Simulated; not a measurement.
**Photoemission of a GaN sheet with a substitutional Se in every 14 sites**

Wanted: the XPS lines and the band structure of a GaN sheet with a substitutional Se in every 14 sites.

Program: an electronic-structure code. Level of theory: DFT, PBEsol, plane-wave PAW, default files, scalar-relativistic. Results are calculated unless marked as measured.

This is a report of a sequence of runs, with most program output left out.

## Step 1: The starting structure

The cell holds 2 atoms: 1 Ga and 1 N. Its edges and angles: a = 3.210 Å, b = 3.210 Å, c = 16.000 Å, α = 90.0°, β = 90.0°, γ = 120.0°. It derives from GaN. Vacuum lies along c.

## Step 2: The plain sheet

The plain sheet, as typed and not relaxed, is the reference.

File input.yaml:

```yaml
crystal:
  lattice:
    - [3.21, 0.0, 0.0]
    - [-1.605, 2.7799415461, 0.0]
    - [0.0, 0.0, 16.0]
  atoms:
    - { symbol: Ga, position: [0.3333333333, 0.6666666667, 0.5] }
    - { symbol: "N", position: [0.6666666667, 0.3333333333, 0.5] }
kpoints:
  mp_grid: { grid: [24, 24, 1] }
  band_path:
    path:
      - [0.3333333333333, 0.3333333333333, 0.0]
      - [0.0, 0.0, 0.0]
      - [0.5, 0.0, 0.0]
      - [0.3333333333333, 0.3333333333333, 0.0]
    npoints: 20
scf:
  occupations: { method: fermi_dirac, width: 0.03 }
  n_extra_bands: 8
hamiltonian:
  xc: pbesol
  pseudopotentials: { kind: paw }
output:
  forces: true
  write_potential: true
  volumetric_format: []
  dos:
    projected: true
    de: 0.05
    e_range: [-30, 12]
    method: { smearing: { sigma: 0.1, scheme: gaussian } }
  fatbands: true
```

Run with:

```console
dft run input.yaml --threads 4 --pin off --max-ram 14336MiB --backend cpu --events-out ev --progress --plain --runs-dir out
```

It took 8.5 s on 4 threads of Arm Neoverse V1, shared host; peak memory 0.55 GiB.

This step gave:

```
free energy                                                         : -4121.9493 eV
Fermi energy                                                        : -1.943 eV
symmetry operations                                                 : 12
gap on the k-mesh                                                   : 2.175 eV
zero of energy                                                      : valence-band maximum
share of occupied states in no projected shell                      : 0.0031 of the occupied states in the window
gap on the path                                                     : 2.175 eV
least direct gap on the path                                        : 2.487 eV
valence top on path                                                 : 0 eV
ionisation potential, upper face                                    : 5.402 eV
upper vacuum level less the lowest empty level (Kohn–Sham affinity) : 3.227 eV
ionisation potential, lower face                                    : 5.402 eV
```

The electronic bands at the labelled points (eV, zero at the valence-band maximum; v1 is the highest filled band, c1 the lowest empty one):

```tsv
point	v4	v3	v2	v1	c1	c2	c3
K	-10.90	-5.60	-4.32	0.00	5.04	7.39	8.86
halfway	-11.94	-3.93	-1.96	-1.41	4.80	5.46	6.94
Γ	-12.45	-2.60	-0.31	-0.31	2.17	4.96	5.19
halfway	-12.08	-3.55	-1.68	-1.29	4.20	5.44	6.46
M	-11.27	-6.14	-2.11	-0.34	4.74	5.18	8.29
halfway	-11.10	-5.93	-3.21	-0.20	4.89	6.40	8.53
K	-10.90	-5.60	-4.32	0.00	5.04	7.39	8.86
```

Of the projections kept (Ga1, N2, not projected), the largest for each band there; the rest of the weight can lie on other orbitals:

```tsv
point	v4	v3	v2	v1	c1	c2	c3
K	Ga1 0.61	N2 0.53	N2 0.66	N2 0.97	Ga1 1.00	Ga1 0.48	not projected 1.00
Γ	Ga1 0.84	N2 0.59	N2 0.87	N2 0.87	Ga1 0.57	Ga1 0.42	not projected 0.96
M	Ga1 0.64	N2 0.54	N2 0.79	N2 0.90	Ga1 0.88	Ga1 0.64	not projected 0.41
K	Ga1 0.61	N2 0.53	N2 0.66	N2 0.97	Ga1 1.00	Ga1 0.48	not projected 1.00
```

The DOS has structure finer than the step of the table below, so its rows give means over 2 eV, whole bins alone (the curve runs from -17.0 to 9.09 eV). Peaks (eV: height): total -14.6: 4.90, -13.2: 25.6, 5.4: 4.00; N 2p -5.6: 0.780, -1.9: 1.20, -0.4: 1.78, 5.4: 0.816; Ga 3d -13.2: 25.3; Ga 4p -14.6: 0.472, -2.1: 0.378, 5.0: 2.67, 8.9: 0.665; Ga 4s -5.6: 0.544, 5.2: 0.358, 5.5: 0.246, 7.3: 0.230.

DOS against E, zero at the valence-band maximum; means over each step; values in states/eV/cell:

```tsv
E (eV)	total	N 2p	Ga 3d	Ga 4p	Ga 4s	N 2s
-16	0.157	1.9e-4	0.0552	0.00972	0.0261	0.0644
-14	4.77	0.0598	4.28	0.0839	0.0338	0.301
-12	1.02	0.0121	0.560	0.117	0.0698	0.257
-10	0.0576	1.5e-4	0.0256	0.00949	5.0e-4	0.0216
-8	0	0	0	0	0	0
-6	0.522	0.282	0.00999	0.0313	0.184	0.0121
-4	0.523	0.321	0.0130	0.0737	0.0851	0.0279
-2	1.23	0.884	0.0238	0.259	0.0358	0.0160
0	0.726	0.626	0.0132	0.0750	0.00216	0.00116
2	0.0548	0.00446	2.9e-4	0.00623	0.0222	0.0159
4	0.614	0.0658	0.00158	0.322	0.0787	0.0797
6	1.84	0.249	0.00346	0.665	0.192	0.0894
8	2.08	0.153	0.00344	0.278	0.145	0.0316
```

From the valence-band maximum. Table of planar mean, electrostatic potential by z:

```tsv
z (Å)	planar mean, electrostatic potential (eV)
0	5.40
1	5.40
2	5.40
3	5.40
4	5.40
5	5.39
6	5.25
7	2.57
8	-13.2
9	2.57
10	5.25
11	5.39
12	5.40
13	5.40
14	5.40
15	5.40
```

Recipe: projected DOS times atomic cross section and asymmetry factor (linear light, 0° from the polarisation), occupied states only, Fermi edge at 77 K, a Lorentzian width of 0.1 eV growing by 0.05 eV per eV of binding energy, and a resolution of 0.6 eV. Each atom is damped by exp[−depth/(λ cos θ)], θ = 30° from the normal, λ from the universal curve. Curves are cut 10 eV under the photon energy, above any shell that the free atom's threshold puts out of reach, or at the lower edge of the window: 10.5 eV at 21.2 eV, 17 eV at 60 eV, 17 eV at 400 eV, 17 eV at 1486.7 eV and 17 eV at 5950 eV. Matrix elements of the solid and inelastic losses aren't modelled, nor non-dipole terms, which matter above 3 keV.

Share of each shell in the spectrum's area (%), by photon energy:

```tsv
shell	21.2 eV	60 eV	400 eV	1486.7 eV	5950 eV
Ga 4s	0.1	1.0	0.7	4.4	33.3
Ga 4p	3.1	0.1	0.5	2.1	5.3
Ga 3d	0.0	46.4	94.2	86.0	44.6
N 2s	0.0	10.9	3.4	7.0	16.6
N 2p	96.8	41.6	1.2	0.5	0.2
```

Cross sections used, in Mb an electron:

```tsv
shell	21.2 eV	60 eV	400 eV	1486.7 eV	5950 eV
Ga 4s	0.0091	0.060	0.0054	5.8e-4	3.3e-5
Ga 4p	0.35	0.013	0.0027	2.1e-4	5.0e-6
Ga 3d	-	0.76	0.083	0.0015	7.6e-6
N 2s	-	0.42	0.016	5.8e-4	1.0e-5
N 2p	3.1	0.61	0.0026	2.8e-5	1.2e-7
```

## Step 3: Relaxing the atoms

System of this step: Ga7SeN6. The cell holds 14 atoms: 1 Se, 7 Ga and 6 N. Its edges and angles: a = 8.493 Å, b = 8.493 Å, c = 14.642 Å, α = 90.0°, β = 90.0°, γ = 120.0°. It derives from GaN. How the cell was made: modified sheet; atom substituted; group: Se. Vacuum lies along c.

The cut or typed positions aren't at rest, and spectra shift with geometry, so the relaxation comes first. A dipole correction cancels the field between unlike faces.

File input.yaml:

```yaml
crystal:
  lattice:
    - [8.025, 2.7799415461, 0.0]
    - [-6.42, 5.5598830923, 0.0]
    - [0.0, 0.0, 14.641820361]
  atoms:
    - { symbol: Se, position: [0.235827398, 0.045333526, 0.521917369], spin: 0.3 }
    - { symbol: Ga, position: [0.618974383, 0.525167686, 0.481026575] }
    - { symbol: "N", position: [0.523015536, 0.905028048, 0.480777038] }
    - { symbol: "N", position: [0.095259258, 0.619335059, 0.4807263] }
    - { symbol: Ga, position: [0.76061104, 0.950517505, 0.48063099] }
    - { symbol: Ga, position: [0.190938396, 0.238670121, 0.480380114], spin: 0.3 }
    - { symbol: Ga, position: [0.903617897, 0.377897831, 0.480192147] }
    - { symbol: Ga, position: [0.478336926, 0.097780635, 0.48015671], spin: 0.3 }
    - { symbol: "N", position: [0.953700957, 0.192202182, 0.480063081] }
    - { symbol: "N", position: [0.810079461, 0.764489133, 0.479833668] }
    - { symbol: "N", position: [0.66388723, 0.333434122, 0.479658501] }
    - { symbol: Ga, position: [0.331443346, 0.666385005, 0.479645053] }
    - { symbol: Ga, position: [0.043092676, 0.808307954, 0.478774169], spin: 0.3 }
    - { symbol: "N", position: [0.380873478, 0.475725607, 0.478082631] }
magnetization:
  spin_polarized: true
kpoints:
  mp_grid: { grid: [3, 3, 1] }
scf:
  occupations: { method: fermi_dirac, width: 0.03 }
  n_extra_bands: 12
hamiltonian:
  xc: pbesol
  pseudopotentials: { kind: paw }
output:
  forces: true
  write_potential: true
  volumetric_format: []
efield:
  axis: 3
  dipole_correction: true
relax:
  f_tol: 0.03
  max_steps: 45
```

Elapsed: 6.4 min, on 4 threads; peak memory 2 GiB.

Relaxation path:

```tsv
step	energy less that of the first step (eV)	largest force component (eV/Å)
1	0.0000	9.4242
2	-3.7544	3.3717
3	-4.4111	1.7981
4	-4.6594	1.4010
5	-4.8696	0.4957
6	-4.9699	0.3974
7	-4.9841	0.2849
8	-5.0084	0.2907
9	-5.0203	0.2142
10	-5.0272	0.0699
11	-5.0276	0.0581
12	-5.0287	0.0155
```

The atoms that moved most (Å):

```tsv
atom	dx	dy	dz	length
Se1	0.001	-0.028	0.929	0.930
Ga13	0.023	0.030	-0.347	0.349
Ga6	-0.131	0.047	0.238	0.276
Ga8	0.112	0.033	0.226	0.254
N4	0.006	-0.012	-0.235	0.236
N10	0.012	-0.043	-0.183	0.189
Ga7	-0.028	0.026	-0.154	0.159
Ga12	-0.007	0.005	-0.115	0.115
```

Numbers from this step:

```
free energy               : -33898.3459 eV
energy at zero smearing   : -33898.3422 eV
smearing term TS          : 0.007383 eV
Fermi energy              : -0.8468 eV
magnetization             : 0.8327 μB
absolute magnetization    : 0.8871 μB
symmetry operations       : 1
work function, upper face : 3.719 eV
work function, lower face : 3.767 eV
```

The relaxation ends 359 meV an atom lower, with a largest force component of 0.015 eV/Å.

(Part 1 of 3 ends here.)

[Logs are printed without paths, hosts, clocks, repeated set-up lines and the standing remarks that a program may print on its own settings, such as how far it seeks lower states.]

[Hosts, paths, dates, database ids (printed as entryN), source tags and the programs' standing remarks are cut or masked in the printed files.]

[Maps of the electrostatic potential energy from the program leave out the sawtooth potential of an applied field or a dipole correction, so their vacuum need not be flat; work functions include it.]
